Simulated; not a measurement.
SnO2 with nitrogen replacing O — gradients and hyperfine constants around a point defect

Defect: nitrogen replacing O, neutral cell, 24 atoms; a supercell of SnO2 (rutile type, P4_2/mnm) built from a diffraction structure from the COD, with the ions relaxed around the defect (PBE).

Space group Fmm2 (No. 42); a = 6.3730, b = 13.4011, c = 13.4011 Å.

```csv
site,Wyckoff,site symmetry,x,y,z
Sn1,4a,mm2,0.0000,0.0000,0.0029
Sn2,4a,mm2,0.5000,0.0000,0.9984
Sn3,8c,m..,0.0000,0.7493,0.7497
Sn5,8d,.m.,0.7498,0.0000,0.7489
Sn7,8b,..2,0.7500,0.2500,0.0000
N,4a,mm2,0.0000,0.0000,0.8489
O10,4a,mm2,0.5000,0.0000,0.8464
O11,8c,m..,0.0000,0.7487,0.5973
O13,16e,1,0.7510,0.8470,0.7497
O15,16e,1,0.7491,0.0978,0.0011
O17,4a,mm2,0.0000,0.0000,0.6505
O18,4a,mm2,0.5000,0.0000,0.6533
O19,8c,m..,0.5000,0.7493,0.9024
```

One atom of each set is listed; the run and its k-mesh use a cell of 24 atoms with edges of 7.42, 7.42, 7.42 Å.

Method: Kohn–Sham DFT, r2SCAN, plane waves and PAW, scalar-relativistic, collinear spin, 500 eV cutoff, Γ-centred 4×4×4 k-points, Fermi–Dirac smearing 0.01 eV. Start moments as typed (μB): 1 on each N, none on the rest.

V_zz is the principal component of the electric field gradient with the largest magnitude, η = (V_xx − V_yy)/V_zz and C_Q = eQV_zz/h.

Moments used: Q(14N) = 20.44 mb; Q(17O) = -25.58 mb. A dash for C_Q marks nuclei without such a moment.

A_iso = (2μ₀/3) g_e μB g_N μN ρ_s(0)/(2S h), the Fermi-contact part, from the all-electron spin density at the nucleus; none is given for heavy atoms that carry spin.

The last gradient column comes from a run on the pure host: its own cell of 6 atoms at the same lattice, r2SCAN, 7×7×10 k-points, ions relaxed with PBE. Small differences can come from the two k-meshes.

**Question.** What gradients do the nuclei at and around the defect feel?

**Answer.** The cell carries 1 unpaired electron (S = 1/2).

```
site  atoms alike  distance (Å)  V_zz (10²¹ V/m²)     η  C_Q (MHz)  V_zz (η) in the pure host  m (μB)    A_iso (MHz)
   N            1          0.00              8.31  0.12       4.11            O -10.31 (0.12)    0.71     45.1 (14N)
 Sn1            1          2.06              9.61  0.87          –                5.65 (0.52)    0.00  320.3 (119Sn)
 Sn5            2          2.08             -7.59  0.36          –                5.65 (0.52)    0.00  333.0 (119Sn)
 O17            1          2.66             -9.64  0.05       5.96              -10.31 (0.12)    0.00      5.8 (17O)
 O15            4          2.90            -10.00  0.17       6.18              -10.31 (0.12)    0.01     -0.2 (17O)
 O13            4          2.91            -10.03  0.07       6.21              -10.31 (0.12)    0.01     -2.7 (17O)
 O10            1          3.19             -9.71  0.27       6.01              -10.31 (0.12)   -0.01      4.3 (17O)
 O19            2          3.42            -10.08  0.14       6.23              -10.31 (0.12)    0.00      0.8 (17O)
 Sn3            2          3.61              5.94  0.48          –                5.65 (0.52)    0.00    8.5 (119Sn)
 Sn7            2          4.23              6.08  0.22          –                5.65 (0.52)    0.00   17.4 (119Sn)
 O11            2          4.71            -10.31  0.15       6.38              -10.31 (0.12)    0.00     -0.5 (17O)
```

The nearest sites are listed, then the nearest (where missing) and the farthest of each element: 11 of 13 sites, with |V_zz| up to 10.08 on the others.

Against the pure host, among the host's own atoms, the gradient tensor moves most on Sn1 at 2.06 Å, by 7.62 along its most changed direction (V_zz from 5.65 to 9.61); on O11, the farthest listed (4.71 Å), it moves by 0.19. On Sn5 the largest value lies along another axis than in the host, so the two V_zz can't be compared directly.

The impurity has 3 Sn at 2.06–2.08 Å.

The defect repeats with the cell of 24 atoms, so it feels its images. O10, Sn7 and O11 lie about as near to a second image as to the first, so V_zz and η there (zeros too) aren't those beside a lone defect. The relaxation keeps the site symmetry mm2 of the start, so the impurity can move only along its axis; a start off the site could end lower. The program didn't check the stability of this electronic state in full, so a lower one may lie near. Without spin–orbit coupling (the program notes it for Sn) the gradients can shift by some per cent, and by up to a factor of two, as the program warns. With these PAW files V_zz is typically within 2 to 3 % of all-electron values, but misses above 10 % occur on Sn. The cell keeps the host's lattice, and with the defect in it the r2SCAN pressure is 5 GPa. Where η is near 1 the sign of V_zz means little. At these positions the forces reach 0.2 eV/Å with r2SCAN. Semilocal functionals spread defect spins too far and underestimate core polarisation.

Of two timed runs behind this (inputs of 6 to 24 atoms), the shorter took 49 s of wall time and the longer 2.1 min, on 1 to 4 threads of Arm Neoverse N1 or Arm Neoverse V2. Launch command of the longer: `dft run input.yaml --threads 4 --pin off --max-ram 8192MiB --backend cpu --events-out ev --progress --plain --runs-dir out`. The machines were shared, and the program was a development build.
